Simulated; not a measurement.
Theory: DFT PBE, scalar-relativistic, plane waves, PAW. Cutoff 420 eV, Γ-centred meshes of about 0.25 Å⁻¹ or finer for metals and 0.3 Å⁻¹ for insulators (2π included), Gaussian smearing. No spin polarisation.

Relaxed structures of Au2S3, with energies over the first row. Coordination counts S atoms around Au (those within 1.25 times the shortest such distance or 1.15 times the sum of covalent radii).

```
#   form            sites  V (Å³/atom)  coordination  ΔE (meV/atom)
1   Fmm2  S 4a, 8c; Au 8b         26.6          Au 2              0
2  P-3m1  S 2d, 1a; Au 2d         20.5          Au 6            223
3  Pn-3m      S 6d; Au 4b         21.6          Au 6            371
```

A further structure, relaxed alike:

```yaml
crystal:
  lattice:
    - [1.87104, 1.08024, 7.55711]
    - [-1.87104, 1.08024, 7.55711]
    - [0.00000, -2.16049, 7.55711]
  atoms:
    - { symbol: S, position: [0.00000, 0.00000, 0.00000] }
    - { symbol: S, position: [0.20933, 0.20933, 0.20933] }
    - { symbol: S, position: [0.79067, 0.79067, 0.79067] }
    - { symbol: Au, position: [0.40210, 0.40210, 0.40210] }
    - { symbol: Au, position: [0.59790, 0.59790, 0.59790] }
```

Problem. Where does it fall in the ranking, and at what energy?

Solution. It falls between rows 1 and 2, 205 meV/atom above row 1, with space group R-3m (No. 166) and 18.3 Å³/atom; it is of the tetradymite type. Counting S atoms around Au, this cell has Au 6 and row 1 has Au 2. Row 1 holds S–S units of three or more atoms (shortest 2.11 Å); in this cell the shortest S–S distance is 2.90 Å. S on a site of symmetry -3m has 6 Au at 2.66 Å; S on a site of symmetry 3m has 3 Au at 2.50 Å and 3 S at 2.90 Å; around Au lie 3 S at 2.50 Å and 3 S at 2.66 Å.

The k mesh leaves some 4 meV/atom of noise in the energy of each metallic cell. Weakly bound directions are ill-defined at this level, which has no dispersion term (R-3m, P-3m1), and this can change margins and order among such cells. These runs have no spin–orbit coupling, which can matter for Au. Trial moments fell under 0.15 μB along the way in R-3m, P-3m1 and Pn-3m; another start might hold them. With atoms moved at random, row 1 came back. Row 2, row 3 and the further cell had no clear such test and can be saddle points.

Wall time of the runs, where recorded: PBE single point (6 runs, 5 to 10 atoms), 11 to 40 s each on one thread; PBE cell relaxation (4 runs, 5 to 10 atoms), 65 s to 3.4 min each on one thread; PBE phonon run, 18 min on 3 threads. They ran on Arm Neoverse V1. Launch command of the longest: `dft run input.yaml --threads 3 --pin off --max-ram 7680MiB --backend cpu --events-out ev --progress --plain --runs-dir out`. Each time covers all that its run computed. The hosts were shared, and the program was a development build.
